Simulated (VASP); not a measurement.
# CdSe (P6_3mc) in VASP: a series of runs

CdSe is run at these levels: PBE; tasks: single point.

All numbers are computed with VASP 6.6.1; they aren't measurements. Logs are shortened: lines on timing, memory, paths and dates and some standing lists are left out, and cuts for length are marked.

**Measured values to compare with.**

From a printed reference work, data compilation, for a bulk crystal of CdSe at 2 K: band gap 1.841 eV.

The runs below are set against these values where they give the same quantity.

### 1 The cell of the first run

The structure is hexagonal, space group P6_3mc (No. 186). Conventional cell: a = 4.405 Å, b = 4.405 Å, c = 7.191 Å, α = 90.00°, β = 90.00°, γ = 120.00°. Within 3.5 Å of Cd (site symmetry 3m) lie 4 Se at 2.67 to 2.77 Å. Within 3.5 Å of Se (site symmetry 3m) lie 4 Cd at 2.67 to 2.77 Å.

### 2 Single point, PBE

The input, INCAR:

```
SYSTEM = CdSe
PREC = Accurate ; ENCUT = 500
EDIFF = 1E-6 ; ISMEAR = 0
SIGMA = 0.01 ; LREAL = .FALSE.
LASPH = .TRUE. ; NELM = 120
ALGO = Normal ; ISIF = 2
LWAVE = .FALSE. ; LCHARG = .FALSE.
GGA = PE ; NBANDS = 26
GGA_COMPAT = .FALSE.
```

The input, KPOINTS:

```
regular mesh
0
G
  6 6 4
  0 0 0
```

The input, POSCAR:

```
CdSe
1.0
    4.4049191712      0.0000000000      0.0000000000
   -2.2024595856      3.8147726863      0.0000000000
    0.0000000000      0.0000000000      7.1912866470
Cd Se
2 2
Direct
    0.3333333333      0.6666666667      0.0000000000
    0.6666666667      0.3333333333      0.5000000000
    0.3333333333      0.6666666667      0.3850000000
    0.6666666667      0.3333333333      0.8850000000
```

Potentials or basis: VASP PAW PBE potentials, release 64 (Cd, Se).

Launch:

```sh
$ cat potpaw_PBE.64/Cd/POTCAR potpaw_PBE.64/Se/POTCAR > POTCAR
$ mpirun -np 1 vasp_std > vasp.out
```

OUTCAR:

```text
SYSTEM = CdSe
   PREC = Accurate
   ENCUT = 500
   EDIFF = 1E-6
   ISMEAR = 0
   LREAL = .FALSE.
   LASPH = .TRUE.
   NELM = 120
   ISIF = 2
   GGA = PE

 ion  position               nearest neighbor table
   1  0.333  0.667  0.000-   4 2.67   4 2.67   4 2.67   3 2.77
   2  0.667  0.333  0.500-   3 2.67   3 2.67   3 2.67   4 2.77
   3  0.333  0.667  0.385-   2 2.67   2 2.67   2 2.67   1 2.77
   4  0.667  0.333  0.885-   1 2.67   1 2.67   1 2.67   2 2.77

  LATTYP: Found a hexagonal cell.
 ALAT       =     4.4049191712
 C/A-ratio  =     1.6325581395

  Lattice vectors:

 A1 = (   4.4049191712,   0.0000000000,   0.0000000000)
 A2 = (  -2.2024595856,   3.8147726863,   0.0000000000)
 A3 = (   0.0000000000,   0.0000000000,   7.1912866470)

Analysis of symmetry for initial positions (statically):
=====================================================================
 Subroutine PRICEL returns:
 Original cell was already a primitive cell.

 Routine SETGRP: Setting up the symmetry group for a
 hexagonal supercell.

 Subroutine GETGRP returns: Found 12 space group operations
 (whereof  6 operations were pure point group operations)
 out of a pool of 24 trial point group operations.

The static configuration has the point symmetry C_3v.
 The point group associated with its full space group is C_6v.

Analysis of symmetry for dynamics (positions and initial velocities):
=====================================================================
 Subroutine PRICEL returns:
 Original cell was already a primitive cell.

 Routine SETGRP: Setting up the symmetry group for a
 hexagonal supercell.

 Subroutine GETGRP returns: Found 12 space group operations
 (whereof  6 operations were pure point group operations)
 out of a pool of 24 trial point group operations.

The dynamic configuration has the point symmetry C_3v.
 The point group associated with its full space group is C_6v.

 Subroutine INISYM returns: Found 12 space group operations
 (whereof  6 operations are pure point group operations),
 and found     1 'primitive' translations

----------------------------------------------------------------------------------------

                                     Primitive cell

  volume of cell :     120.8407

  direct lattice vectors                    reciprocal lattice vectors
     4.404919171  0.000000000  0.000000000     0.227018922  0.131069409  0.000000000
    -2.202459586  3.814772686  0.000000000     0.000000000  0.262138817  0.000000000
     0.000000000  0.000000000  7.191286647     0.000000000  0.000000000  0.139057174

  length of vectors
[... 85 lines left out ...]
   NSW    =      0    number of steps for IOM
   IBRION =     -1    ionic relax: 0-MD 1-quasi-New 2-CG
   NFREE  =      0    steps in history (QN), initial steepest desc. (CG)
   ISIF   =      2    stress and relaxation
   ISYM   =      2    0-nonsym 1-usesym 2-fastsym
   POTIM  = 0.5000    time-step for ionic-motion
   TEBEG  =    0.0;   TEEND  =   0.0 temperature during run
   PSTRESS=    0.0 pullay stress
   NELECT =      36.0000    total number of electrons
   NUPDOWN=      -1.0000    fix difference up-down
   EMIN   =  10.00;   EMAX   =-10.00  energy-range for DOS
   EFERMI =   0.00;   METHOD = LEGACY
   ISMEAR =     0;   SIGMA  =   0.01  broadening in eV -4-tet -1-fermi 0-gaus
   EFERMI_NEDOS =   21; number of points for ismear=-14 and -15
   IALGO  =     38    algorithm
   IMIX   =      4    mixing-type and parameters
     AMIX     =   0.40;   BMIX     =  1.00
     AMIX_MAG =   1.60;   BMIX_MAG =  1.00
  volume/ion in A,a.u.               =      30.21       203.87
  Fermi-wavevector in a.u.,A,eV,Ry     =   1.093380  2.066189 16.265501  1.195481
  Thomas-Fermi vector in A             =   2.229665
   LORBIT       =      0    0 simple, 1 ext, 2 COOP (PROOUT), +10 PAW based schemes
   GGA     = PE    functional components
   LHFCALC =     F    Hartree Fock is set to
   AEXX    =    0.0000 exact exchange contribution
   IVDW    =     0    specifies the selected vdW correction
   LEPSILON=     F    determine dielectric tensor
   LRPA    =     F    only Hartree local field effects (RPA)
 non-spin polarized calculation
 Gauss-broadening in eV      SIGMA  =   0.01
  energy-cutoff  :      500.00
  volume of cell :      120.84
 maximum number of plane-waves:      3114
   NGX = 17   NGY = 17   NGZ = 27

 number of electron      36.0000007 magnetization

 Free energy of the ion-electron system (eV)
  ---------------------------------------------------
  ext. energy  EPLUGINS =         0.00000000
  ---------------------------------------------------
  free energy    TOTEN  =       -10.97427138 eV

  energy without entropy =      -10.97427138  energy(sigma->0) =      -10.97427138

 E-fermi :   0.4484     XC(G=0):  -8.5566

 val. band max:        0.3951603442   @ k =   0.0000   0.0000   0.0000
 cond. band min:       0.9324489488   @ k =   0.0000   0.0000   0.0000
 fundamental gap:      0.5372886046
 Fermi energy:         0.4483605236

 k-point     1 :       0.0000    0.0000    0.0000
  band No.  band energies     occupation
      1     -11.8228      2.00000
      2     -11.5161      2.00000
      3      -7.3290      2.00000
      4      -7.3290      2.00000
      5      -7.2834      2.00000
      6      -7.2834      2.00000
[... 598 lines left out ...]
     25       8.8581      0.00000
     26       8.8581      0.00000

------------------------ aborting loop because EDIFF is reached ----------------------------------------

  FORCE on cell =-STRESS in cart. coord.  units (eV):
  Direction    XX          YY          ZZ          XY          YZ          ZX
  --------------------------------------------------------------------------------------
  -------------------------------------------------------------------------------------
  Total        0.0690855      0.0690855     -0.9102414      0.0000000      0.0000000      0.0000000
  in kB        0.9159760      0.9159764    -12.0685182      0.0000000      0.0000000      0.0000000
  external PRESSURE =      -3.4121886 kB  Pullay stress =       0.0000000 kB

 VOLUME and BASIS-vectors are now :
 -----------------------------------------------------------------------------
  energy-cutoff  :      500.00
  volume of cell :      120.84
      direct lattice vectors                 reciprocal lattice vectors
     4.404919171  0.000000000  0.000000000     0.227018922  0.131069409  0.000000000
    -2.202459586  3.814772686  0.000000000     0.000000000  0.262138817  0.000000000
     0.000000000  0.000000000  7.191286647     0.000000000  0.000000000  0.139057174

 POSITION                                       TOTAL-FORCE (eV/Angst)
 -----------------------------------------------------------------------------------
     -0.00000      2.54318      0.00000        -0.000000     -0.000000      0.222979
      2.20246      1.27159      3.59564         0.000000     -0.000000      0.222979
     -0.00000      2.54318      2.76865        -0.000000     -0.000000     -0.222979
      2.20246      1.27159      6.36429         0.000000      0.000000     -0.222979
 -----------------------------------------------------------------------------------
    total drift:                               -0.000000     -0.000000     -0.000091

  FREE ENERGIE OF THE ION-ELECTRON SYSTEM (eV)
  ---------------------------------------------------
  free  energy   TOTEN  =       -10.9742713783 eV

  energy  without entropy=      -10.9742713783  energy(sigma->0) =      -10.97427138
```

OSZICAR:

```text
N       E                     dE             d eps       ncg     rms          rms(c)
DAV:   1     0.232133011117E+03    0.23213E+03   -0.16679E+04  1092   0.120E+03
DAV:   2     0.912066461794E+00   -0.23122E+03   -0.22382E+03  1206   0.301E+02
DAV:   3    -0.116453569913E+02   -0.12557E+02   -0.12479E+02  1288   0.696E+01
DAV:   4    -0.117533810718E+02   -0.10802E+00   -0.10791E+00  1186   0.605E+00
DAV:   5    -0.117540827053E+02   -0.70163E-03   -0.70161E-03  1228   0.475E-01    0.762E+00
DAV:   6    -0.110052872904E+02    0.74880E+00   -0.12938E+00  1212   0.105E+01    0.615E+00
DAV:   7    -0.109735765755E+02    0.31711E-01   -0.46642E-01  1154   0.342E+00    0.258E+00
DAV:   8    -0.109738992190E+02   -0.32264E-03   -0.40048E-02  1138   0.196E+00    0.354E-01
DAV:   9    -0.109739801570E+02   -0.80938E-04   -0.60512E-03  1182   0.842E-01    0.869E-02
DAV:  10    -0.109741895413E+02   -0.20938E-03   -0.75443E-04  1144   0.279E-01    0.710E-02
DAV:  11    -0.109742827736E+02   -0.93232E-04   -0.23382E-04  1152   0.846E-02    0.260E-02
DAV:  12    -0.109742696167E+02    0.13157E-04   -0.34051E-05  1182   0.547E-02    0.857E-03
DAV:  13    -0.109742713603E+02   -0.17436E-05   -0.13410E-05  1144   0.155E-02    0.955E-03
DAV:  14    -0.109742713783E+02   -0.18006E-07   -0.61584E-07   798   0.347E-03
   1 F= -.10974271E+02 E0= -.10974271E+02  d E =-.200186E-16
```

stdout:

```text
POSCAR found type information on POSCAR CdSe
 POSCAR found :  2 types and       4 ions
 scaLAPACK will be used
 LDA part: xc-table for (Slater+PW92), standard interpolation
 POSCAR, INCAR and KPOINTS ok, starting setup
 FFT: planning ... GRIDC
 FFT: planning ... GRID_SOFT
 FFT: planning ... GRID
 WAVECAR not read
 entering main loop
```

Wall time 51 s (1 thread of Intel Xeon 8481C, shared host); peak memory 0.24 GiB.

Results:

- Free energy: -10.9743 eV
- Pressure: -0.3 GPa
- Largest force: 0.223 eV/Å
- Band gap on the k mesh: 0.54 eV

Forces on the atoms (eV/Å):
```
Cd   0.000  0.000  0.223
Cd   0.000  0.000  0.223
Se   0.000  0.000 -0.223
Se   0.000  0.000 -0.223
```

Stress tensor (GPa, compression positive):
```
 0.09  0.00  0.00
 0.00  0.09  0.00
 0.00  0.00 -1.21
```

Levels at points of the mesh, in eV from the valence-band top:
```tsv
k point	band 15	band 16	band 17	band 18	band 19	band 20	band 21	band 22
(0.00, 0.00, 0.00)	-0.64	-0.01	-0.01	0.00	0.54	2.02	5.86	5.86
(0.50, 0.00, 0.00)	-2.26	-1.63	-1.07	-0.73	3.07	3.29	4.82	5.90
(0.00, 0.00, 0.50)	-0.33	-0.33	-0.33	-0.33	2.18	2.18	5.71	5.71
(0.50, 0.00, 0.50)	-1.21	-1.21	-1.13	-1.13	2.93	2.93	4.76	4.76
```

Caveat: semilocal functionals underestimate gaps, and a narrow one can read as zero.

(Continued in part 2 of 2.)
